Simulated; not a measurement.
# Sb started on an In site and an In vacancy, 3.37 Å apart on the ideal sites in bixbyite In2O3, 79 atoms, charge 0 (first site at 0.534, 0.500, 0.250 in fractions of the cell)

All numbers come from an electronic-structure code (PAW, plane waves, no spin–orbit coupling) at the single k point (¼, ¼, ¼) without its symmetry partners. The atoms were relaxed with PBEsol in a fixed cell; other functionals are single points on those atoms unless said otherwise. The valence top and gap of the host come from its small cell on a dense mesh, with the band extrema sought between the mesh points, lined up by the mean potential, PBEsol gap 1.04 eV, HSE06 gap 2.59 eV.

Cell: a = 10.161 Å, b = 10.161 Å, c = 10.161 Å, α = 90.00°, β = 90.00°, γ = 90.00°.

Nearest atoms after relaxation, from the placed atom (for vacancies from the middle of the vacant sites): O at 1.95 Å, O at 1.99 Å, O at 2.05 Å, O at 2.05 Å, O at 2.06 Å, O at 2.10 Å, In at 3.33 Å, In at 3.36 Å.

Chemical potentials μ are those of reference phases of the elements at zero temperature by the same functional (the usual solids, diamond for C, grey Sn, and the molecules H2, N2, O2, F2, Cl2, Br2 and S8).

```
functional  E(defect) − E(host) − Σ nμ + q·E_VBM (eV)  monopole (eV)  alignment (eV)  formation energy at E_F = VBM (eV)  moment (μB)             wall time, shared host
    PBEsol                                       6.24           0.00            0.00                                6.24          1.0  16 s on NVIDIA GB300 (relaxation)
```

(1) Estimate the formation energy and moment that HSE06 gives on these atoms.

HSE06 one-electron levels near the gap (the ten most localised at most), from the host's valence top:

```csv
level (eV),spin,filling,atoms sharing it,element of the atom with most weight
0.05,down,1.00,13.6,O
0.08,up,1.00,10.8,O
0.11,up,1.00,6.6,O
0.11,down,1.00,12.3,O
0.19,up,1.00,4.9,O
0.19,down,1.00,7.0,O
0.37,up,1.00,3.6,O
0.39,down,1.00,4.2,O
0.47,down,1.00,6.0,O
1.35,down,0.00,3.5,O
```

All elements are taken at their own reference at once; growth conditions shift these energies, within the limits that competing phases set.

One k point and a cell of this size can leave errors of several tenths of an eV in such numbers.

Results:

(1) 6.91 eV at E_F = VBM, moment 1.0 μB.
